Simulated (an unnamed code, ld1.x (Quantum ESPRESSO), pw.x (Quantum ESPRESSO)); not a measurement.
**Equation-of-state test of one TM potential (Cd)**

```
Element                 : Cd (Z = 48)
Generator               : ld1.x (Quantum ESPRESSO) 7.5
Type                    : norm-conserving Troullier–Martins (Kleinman–Bylander form)
Functional              : PBE
Relativity              : scalar-relativistic
Frozen core             : [Kr]
Valence charge          : 12
Reference configuration : 4d10 5s2 5p0
Partial waves           : 5p (bound, empty): rc 3.30 bohr; 4d (bound): rc 1.55 bohr; 4f channel at 0.5 Ry: rc 3.50 bohr; 5s (bound): rc 1.70 bohr
Local potential         : the s channel
Core correction         : Bessel-smoothed model core inside 0.95 bohr
```

Atomic tests: cutoffs needed: 80 Ry and 120 Ry (the cutoffs (Ry, on a coarse ladder) from which the occupation-weighted sum of valence levels, in a spherical-Bessel basis at the reference potential, stays within 10 and 1 mRy of its value at 400 Ry); ghost test: no extra level below or beside the all-electron valence levels (p, d, f, s tested) (spherical-Bessel basis up to 400 Ry, 20 bohr box); largest excitation error: -1043 meV (all-electron minus pseudo) for 4d8 5s0 5p0, out of 7 test configurations.

Crystal test: fcc Cd in pw.x 7.5, no spin, 13³ k-points, Fermi–Dirac smearing 0.01 Ry, cutoffs 145/580 Ry. The reference is all-electron LAPW (unnamed code) with the same functional, mesh and smearing; V0 and B0 come from Birch–Murnaghan fits to the pressures at five volumes. Errors are pseudo minus all-electron; Δ is the rms difference of the E(V) curves that follow from these fits, minima aligned, over ±6 % about the mean V0. Mesh and smearing are coarse, so the numbers serve the comparison and aren't converged zero-temperature values; the lattice is a test structure that the element need not adopt.

```
V (Å³/atom)  P all-electron (GPa)  P pseudo (GPa)
     21.763                  2.37            3.01
     22.335                  1.04            1.61
     22.908                 -0.07            0.42
     23.481                 -1.01           -0.57
     24.053                 -1.79           -1.40
```

All-electron: a0 = 4.506 Å (V0 = 22.87 Å³/atom), B0 = 41.2 GPa.

Pseudopotential: mean pressure error (GPa): +0.50; a0 (Å): 4.524; a0 error (%): +0.39; B0 error (%): -1.1; Δ (meV/atom): 2.5. The largest radius (3.50 bohr) exceeds half the bond length (3.01 bohr), so the spheres overlap, which is one possible source of error among others.

Problem. At the middle volume, how do free energy and pressure move when the wave cutoff is lowered (ecutrho kept at four times it)?

Solution.

```
cutoff (Ry)  shift of F (meV/atom)  shift of P (GPa)
         65                 +449.6            -24.45
         87                  +24.8             +0.00
        116                  +10.0             -0.32
```

Input at the middle volume:

```
&control
  calculation='scf', prefix='x', pseudo_dir='./', outdir='./tmp', tstress=.true., disk_io='low'
/
&system
  ibrav=0, nat=1, ntyp=1, ecutwfc=145, ecutrho=580, nbnd=14,
  occupations='smearing', smearing='fd', degauss=0.01
/
&electrons
  conv_thr=1e-09, mixing_beta=0.4, electron_maxstep=70
/
ATOMIC_SPECIES
Cd 1.0 Cd.UPF
CELL_PARAMETERS angstrom
  0.00000000 2.25416512 2.25416512
  2.25416512 0.00000000 2.25416512
  2.25416512 2.25416512 0.00000000
ATOMIC_POSITIONS crystal
Cd 0.0000 0.0000 0.0000
K_POINTS automatic
13 13 13 0 0 0
```

```bash
pw.x < Cd.scf.in > Cd.scf.out
```

Lines of the output:

```
Message from routine setup:
     using ibrav=0 with symmetry is DISCOURAGED, use correct ibrav instead
     lattice parameter (alat)  =       6.0242  a.u.
     unit-cell volume          =     154.5908 (a.u.)^3
     number of electrons       =        12.00
     number of Kohn-Sham states=           14
     kinetic-energy cutoff     =     145.0000  Ry
     charge density cutoff     =     580.0000  Ry
     scf convergence threshold =      1.0E-09
     Exchange-correlation= PBE
     number of k points=    84  Fermi-Dirac smearing, width (Ry)=  0.0100
     iteration #  1     ecut=   145.00 Ry     beta= 0.40
     total energy              =    -116.87262649 Ry
     estimated scf accuracy    <       0.01276215 Ry
     iteration #  2     ecut=   145.00 Ry     beta= 0.40
     total energy              =    -116.87430687 Ry
     estimated scf accuracy    <       0.00110145 Ry
     iteration #  3     ecut=   145.00 Ry     beta= 0.40
     total energy              =    -116.87446372 Ry
     estimated scf accuracy    <       0.00021024 Ry
     iteration #  4     ecut=   145.00 Ry     beta= 0.40
     total energy              =    -116.87447169 Ry
     estimated scf accuracy    <       0.00000155 Ry
     iteration #  5     ecut=   145.00 Ry     beta= 0.40
     total energy              =    -116.87447221 Ry
     estimated scf accuracy    <       0.00000007 Ry
     iteration #  6     ecut=   145.00 Ry     beta= 0.40
     total energy              =    -116.87447222 Ry
     estimated scf accuracy    <       0.00000001 Ry
     iteration #  7     ecut=   145.00 Ry     beta= 0.40
     total energy              =    -116.87447222 Ry
     estimated scf accuracy    <          1.3E-09 Ry
     iteration #  8     ecut=   145.00 Ry     beta= 0.40
     the Fermi energy is    10.7395 ev
!    total energy              =    -116.87447222 Ry
     estimated scf accuracy    <          2.3E-12 Ry
     smearing contrib. (-TS)   =      -0.00167029 Ry
     The total energy is F=E-TS. E is the sum of the following terms:
     one-electron contribution =     -19.35067776 Ry
     hartree contribution      =      21.59534513 Ry
     xc contribution           =     -41.62238067 Ry
     ewald contribution        =     -77.49508864 Ry
     convergence has been achieved in   8 iterations
          total   stress  (Ry/bohr**3)                   (kbar)     P=        4.25
```

The run at the middle volume (84 k-points, 8 iterations) took about 78 s on one core of a shared host (Neoverse-V1, 32 threads, 247 GiB, load 20).
